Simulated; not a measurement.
## AgI (rocksalt): zone-centre phonons and dielectric response

Perturbation theory with PBEsol on the PBEsol cell, ground state and force constants on a 6×6×6 mesh. Simulation only: spin-unpolarised, and no claim that this is the phase found in nature.

It is cubic, Fm-3m (No. 225); conventional cell a = 5.987 Å, 26.83 Å³ an atom. Around Ag lie 6 I at 2.99 Å; around I lie 6 Ag at 2.99 Å.

```cif
data_structure
_symmetry_space_group_name_H-M 'P 1'
_symmetry_Int_Tables_number 1
_cell_length_a 4.2338
_cell_length_b 4.2338
_cell_length_c 4.2338
_cell_angle_alpha 60.000
_cell_angle_beta 60.000
_cell_angle_gamma 60.000
_cell_volume 53.66
loop_
_atom_site_label
_atom_site_type_symbol
_atom_site_fract_x
_atom_site_fract_y
_atom_site_fract_z
_atom_site_occupancy
Ag1 Ag 0.00000 0.00000 0.00000 1
I1 I 0.50000 0.50000 0.50000 1
```

Optical modes without the longitudinal term:
```tsv
ω (cm⁻¹)	degeneracy	IR intensity, summed over the level ((D/Å)²/amu)
66	3	3.25
```

The optical mode at Γ lies at 66 cm⁻¹ without the longitudinal term. With the long-range field the highest mode reaches 98 cm⁻¹. The program warns that the force constants, and all that is formed from them, aren't settled on this k mesh.

The clamped-ion dielectric constant comes out as 8.27 in all directions. With the ions relaxed, ε⁰ is 18.1 in all directions. Born charges, averaged over directions: Ag +1.66, I -1.66 e.

With one polar mode in a cubic crystal the Lyddane-Sachs-Teller relation applies: (ω_LO/ω_TO)² = (98.0/66.3)² = 2.186, and ε⁰/ε∞ = 18.075/8.268 = 2.186. The refractive index √ε∞ is 2.88.

For comparison, on the r2SCAN cell the mean ε∞ is 6.46 with r2SCAN (ground state on 6×6×6; least gap 1.19 eV), 7.54 with PBE (ground state on 6×6×6; least gap 0.68 eV).

Spin-orbit coupling is left out, which matters wherever the heavy atoms make up the band edges.

Time and hardware: 8 timed runs behind this needed 3.3 to 96 s of wall time each (median 8.3 s), on 2 threads of Arm Neoverse N1. For example: PBE band structure (2 atoms), 3.3 s; PBE relaxation (2 atoms), 5 s; PBEsol relaxation (2 atoms), 5 s; r2SCAN single point (2 atoms), 6.4 s; r2SCAN relaxation (2 atoms), 10 s; PBEsol phonon run, 42 s. Launch command: `dft run input.yaml --threads 2 --pin off --max-ram 2211MiB --backend cpu --events-out ev --progress --plain --runs-dir out`. Each time covers all that its run computed. The hosts were shared with other jobs. The program was a development build.
